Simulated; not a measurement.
Level of theory: DFT, PBEsol, scalar-relativistic, no spin polarisation; plane waves to 600 eV with PAW datasets, Γ-centred 6×6×6 mesh, 0.05 eV Gaussian smearing. The datasets are the program's generated set soft_2.

The calculation on CsXS2, where X is one element, gave:

```yaml
Space_group: R-3m (No. 166)
Conventional_cell: a = 4.426 Å, b = 4.426 Å, c = 23.908 Å, α = 90.00°, β = 90.00°, γ = 120.00°
Volume: 33.80 Å³/atom
Band_gap: 2.55 eV
Smallest_direct_gap: 2.60 eV
f_electrons_orthogonalised_atomic_orbitals: X 0.54
Formation_energy_from_the_elements_0_K_uncorrected: -1.89 eV/atom
Bulk_modulus_Birch–Murnaghan: 37 GPa
Pressure_derivative_B0′: 5.0
```

Sites: Cs on 3b, X on 3a, S on 6c.

Problem. Which element is X?
A. Pa
B. Ac
C. Ra
D. Th

Solution. B. X is Ac, so the compound is CsAcS2.

The start was a prototype's sites filled with these elements, not a measured cell.

Kohn–Sham gaps of semilocal functionals lie under measured ones, often by a third or more. Spin–orbit coupling, which matters for such heavy elements, is left out.

Wall time of the runs with 4 atoms in the input, where recorded: PBEsol fixed-volume relaxation (4 runs), 16 to 20 s each; PBEsol single point, 22 s. They ran on 4 threads (processor not recorded). The times give a sense of scale, and aren't a controlled comparison. The program was a development build.
